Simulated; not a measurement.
All numbers below come from DFT PBE, scalar-relativistic, plane waves, PAW. Settings: cutoff 420 eV, Γ-centred meshes spaced at most about 0.3 Å⁻¹, and about 0.25 Å⁻¹ or finer for metals (2π included), Gaussian smearing. No spin polarisation.

These are static total energies at zero pressure.

Task: Order these relaxed structures of Si3Br2 by energy, lowest first, with the energy over the lowest of them.
A. Space group P-3m1 (No. 164), trigonal, a = 3.899 Å, c = 12.249 Å. Si on a site of symmetry -3m has 6 Br at 2.77 Å; around Si on a site of symmetry 3m lie 3 Si at 2.29 Å; around Br lie 3 Si at 2.77 Å.
B. Space group R-3m (No. 166), trigonal, a = 8.483 Å, c = 6.408 Å. Si is surrounded by 2 Br at 2.53 Å; Br has 3 Si at 2.53 Å.
C. Space group P4/mbm (No. 127), tetragonal, a = 8.771 Å, c = 3.181 Å. Around Si on a site of symmetry 4/m lie 2 Si at 3.18 Å, 4 Br at 3.46 Å and 8 Si at 3.51 Å (long against covalent radii, as for large ions); around Si on a site of symmetry m2m lie 2 Br at 2.50 Å, 2 Si at 3.18 Å, 4 Si at 3.51 Å and 4 Br at 3.51 Å; Br is surrounded by 2 Si at 2.50 Å, 3 Br at 3.12–3.18 Å and 6 Si at 3.46–3.51 Å.
D. Space group Fmm2 (No. 42), orthorhombic, a = 6.404 Å, b = 6.785 Å, c = 11.395 Å. Around Si on a site of symmetry mm2 lie 2 Br at 2.29 Å and 2 Si at 2.45 Å; Si on a site of symmetry m has 1 Si at 2.45 Å and 1 Si at 2.67 Å; Br is surrounded by 1 Si at 2.29 Å.

Result: A (0 meV/atom), D (406 meV/atom), B (687 meV/atom), C (742 meV/atom). Counting Br atoms around Si (those within 1.25 times the shortest such distance or 1.15 times the sum of covalent radii; the shortest distance is added where it exceeds 1.18 times the sum of covalent radii; a slash parts the counts of unlike sites): A has Si 4 from 4.7 Å/6 from 2.8 Å; D has Si 2/8 from 3.5 Å; B has Si 2; C has Si 2/4 from 3.5 Å. A holds Si–Si nets (shortest 2.29 Å); D holds Si–Si units of three or more atoms (shortest 2.45 Å) (bonds between like non-metal atoms; other contacts aren't counted). All come from invented guesses. Even the lowest of the cells shown lies +0.08 eV/atom against the elements.

Weakly bound directions are ill-defined at this level, which has no dispersion term (P-3m1, Fmm2, P4/mbm), and this can change margins and order among such cells. Cells relaxed within their symmetry can be saddle points. Some types were kept out of the candidates beforehand, so the set may lack a known form.
